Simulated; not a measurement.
## rocksalt-structured LaSe

Method: PBE, scalar-relativistic; no spin polarisation; PAW, 420 eV, Γ-centred 7×7×7 mesh, 0.05 eV Gaussian smearing; PAW files: the program's generated set soft_2.

```xyz
4
Lattice="0.0000 3.0531 3.0531 3.0531 0.0000 3.0531 6.1063 6.1063 0.0000" Properties=species:S:1:pos:R:3 pbc="T T T"
La    3.0531    3.0531    3.0531
Se    0.0000    0.0000    0.0000
La    6.1063    6.1063    3.0531
Se    3.0531    3.0531    0.0000
```

The compound is reported in the structure type of the start.

The cell above (space group Fm-3m at a tolerance of 0.05 Å) comes from a relaxation within its symmetry on a finer mesh. All atoms were then moved at random (spread 0.05 Å) and the cell was relaxed without symmetry.

Problem. Does the structure survive?

Solution. It returns: the energy ends within 0.1 meV/atom of the undisturbed cell and space group Fm-3m is found again (tolerance 0.05 Å). The test covers only distortions that fit this cell.

For elements this heavy, spin–orbit coupling would shift levels and gaps; it isn't included here. The k-mesh is coarse, so small energy differences aren't converged.

Wall-clock times with 4 atoms in the input, where recorded: PBE single point, 4.8 s; PBE cell relaxation, 3.1 min. They ran on 2 threads of Arm Neoverse V2. The times give a sense of scale, and aren't a controlled comparison. The hosts were shared, so the times are rough. The program was a development build.
